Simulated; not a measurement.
The elements of this relaxed trial crystal are hidden behind letters.

```
lattice vectors (Å)
   3.5147    0.0000    0.0000
   0.0000    3.5147    0.0000
   0.0000    0.0000    5.2213
fractional positions
X 0.0000 0.5000 0.8342
X 0.5000 0.0000 0.1658
Z 0.0000 0.5000 0.3393
Z 0.5000 0.0000 0.6607
```

The calculation used DFT PBE, scalar-relativistic, plane waves, PAW. Plane waves to 420 eV, a 14×14×10 mesh through Γ for the 4-atom cell and 0.10 eV Gaussian smearing; no spin polarisation.

```
Space group                                 : P4/nmm (No. 129)
Conventional cell                           : a = 3.515 Å, c = 5.221 Å
Volume per atom                             : 16.13 Å³
Density                                     : 9.22 g/cm³
Energy over the elements                    : −0.41 eV/atom
Gap on the 14×14×10 mesh of the 4-atom cell : 0 eV (a metal)
```

Energies are uncorrected and count from the elements' standard states at the same level.

Question: X is a p-block element of period 4 and Z is a d-block element of period 5. Which elements are they?

Answer: X = Ge, Z = Pd, so the formula is GePd. Density times volume gives a mean mass of 9.22 × 16.13/1.6605 = 89.6 u per atom, and this set has 89.5 u. Among the elements that the hints allow, noble gases aside, only these give it. Ge has 6 Pd at 2.58–2.65 Å and 4 Ge at 3.03 Å; around Pd lie 6 Ge at 2.58–2.65 Å and 4 Pd at 3.00 Å.

A later test with randomly moved atoms came back to the same energy, though modes that don't fit the test's cell weren't probed.

Wall-clock times with 4 atoms in the input, where recorded: PBE single point (2 runs), 2.9 to 10 s each; PBE cell relaxation (2 runs), 37 s to 2 min each. They ran on one thread of Intel Xeon at 2.6 GHz (Ice Lake). Launch command: `dft run input.yaml --threads 1 --pin off --max-ram 2560MiB --backend cpu --events-out ev --progress --plain --runs-dir out`. Each time covers all that its run computed. The hosts were shared, and the program was a development build.
